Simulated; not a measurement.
input.yaml

```yaml
crystal:
  lattice:
    - [2.0822208519, 0.0, 0.0]
    - [0.0, 2.0822208519, 0.0]
    - [0.0, 0.0, 2.0822208519]
  atoms:
    - { symbol: Be, position: [0.0, 0.0, 0.0] }
hamiltonian:
  xc: pbe
  pseudopotentials:
    kind: paw
    paw:
      Be: "pseudopotentials/Be.paw"
basis:
  ecutwfc: 420
  fft_grid_basis: typed
kpoints:
  mp_grid: { grid: [16, 16, 16], shift: [0, 0, 0] }
magnetization:
  spin_polarized: false
scf:
  occupations: { method: fermi_dirac, width: 0.1 }
  lower_state_search: "off"
output:
  stress: true
```

Output

```
Engine: dft, x86_64-unknown-linux-gnu
Pseudopotentials: kind: paw
Pseudopotential: Be, paw, valence charge 2, recommended cutoff 420 eV (normal) 
Functional definition: PBE
  parameter kappa = 0.804
  parameter beta = 0.06672455060314922
  exchange = pbe_x(kappa = kappa, mu = beta*pi^2/3)
  correlation = pbe_c(beta = beta)
Crystal: 1 atoms, lattice volume = 9.028 Å³
Basis set: ecut = 420 eV, 179 PW (Γ)
Bands: 5, of which v1, the nominal top of the filled ones, is band 1 counted from 1 (0 counted from 0)
Symmetry: 48 space group operations
Space group: Pm-3m (ITA 221), of the structure as read, at distance tolerance 2.1e-5 Å
k-points: 165 of 4096
Non-local potential: Be, projectors of the file, l = 0: 2, l = 1: 2, l = 2: 1
PAW form: soft (Blöchl's): semilocal exchange-correlation on the pseudo side does not see the compensation charge
PAW one-centre angular grid: Be, 110 points (default); XC on 64 Gauss nodes
Initial density: superposition of atomic densities (neutral atoms: chi_scale 0, normalization atom), corrected by the library's trained network
Initial wavefunctions: pseudopotential atomic-orbital guess
Functional: x = pbe(κ = 0.804, μ = 0.2195149727645171), c = pbe(β = 0.06672455060314922)
SCF iter   1: F=—  HF=-91.723168 eV  |F-HF|=—  |Δ(HF+E_count)|=         —  Δρ=1.50e-3  dr2=1.66e-4  ethr=1.77e-3  ⟨swp⟩=4.8  Hψ=7822  notcnv=0
SCF iter   2: F=—  HF=-91.723271 eV  |F-HF|=—  |Δ(HF+E_count)|=   1.04e-4  Δρ=7.09e-4  dr2=3.58e-5  ethr=8.28e-6  ⟨swp⟩=1.4  Hψ=2211  notcnv=0
SCF iter   3: F=—  HF=-91.723290 eV  |F-HF|=—  |Δ(HF+E_count)|=   1.90e-5  Δρ=2.32e-5  dr2=1.59e-8  ethr=1.79e-6  ⟨swp⟩=1.1  Hψ=1087  notcnv=0
iter 4 did not close the SCF: its close was put off for the readings that it lacked (scf_convergence_deferred on its scf_iter line)
SCF iter   4: F=-91.723290 eV  HF=-91.723290 eV  |F-HF|=2.47e-11  |Δ(HF+E_count)|=   7.82e-9  Δρ=1.02e-6  dr2=6.08e-11  ethr=7.93e-10  ⟨swp⟩=1.9  Hψ=1237  notcnv=0
iter 5 did not close the SCF: its close was put off for the readings that it lacked (scf_convergence_deferred on its scf_iter line)
SCF iter   5: F=-91.723290 eV  HF=-91.723290 eV  |F-HF|=5.40e-13  |Δ(HF+E_count)|=  2.77e-11  Δρ=1.30e-7  dr2=7.31e-13  ethr=3.04e-12  ⟨swp⟩=1.1  Hψ=1080  notcnv=0
SCF iter   6: F=-91.723290 eV  HF=-91.723290 eV  |F-HF|=4.26e-14  |Δ(HF+E_count)|=  5.83e-13  Δρ=2.76e-9  dr2=4.29e-16  ethr=1.00e-12  ⟨swp⟩=1.0  Hψ=2220  notcnv=0
SCF 1 converged in 6 iterations: F = -91.723290 eV  dr2 = 4.29e-16
SCF converged after 6 iterations
Free energy (F): -91.723290 eV
Harris-Foulkes:  -91.723290 eV  (|F-HF|=4.26e-14)
Internal energy: -91.711395 eV  (E = F + TS)
E sigma→0 (E₀):  -91.717343 eV
Entropy (-TS):   -0.011895 eV (-11.895 meV/atom)
Fermi energy:    6.751840 eV
--- Per-component energies (eV) ---
  E_band       = 4.880951
  E_kinetic    = 19.622533
  E_local      = 1.356915  (includes V_loc(G=0)·N_el)
  E_nonlocal   = 5.393129
  E_hartree    = 0.050507
  E_xc         = -19.194575
  E_vxc        = -20.043069  (∫ρ·V_xc dr)
  E_paw        = -59.697113  (= ΣΔE_a)
  E_vpaw       = -1.549569  (= ΣTr[D̂ρ^β])
  E_aug_tail   = -0.000001  (compensation charges beyond the density's cutoff)
  E_ewald      = -39.242790
  E_smearing   = -0.011895  (= −TS)
  E_closure    = 0.000000  (closes the sum)
  Σ components = -91.723290   (vs F -91.723290, Δ=0.00e0)
--- Stress (GPa, compression-positive) ---
       12.137555       0.000000      -0.000000
        0.000000      12.137555       0.000000
        0.000000       0.000000      12.137555
  P = ⅓ Tr σ = 12.1376 GPa (121.376 kbar)
```

Command:

```sh
dft run input.yaml --threads 1 --pin off --max-ram 3584MiB --backend cpu --events-out ev --progress --plain --runs-dir out
```

On 1 thread of Intel(R) Xeon(R) Platinum 8259CL CPU @ 2.50GHz (Skylake/Cascade Lake) (shared host) this took about 1.3 s of wall time and 1.3 s of CPU time.
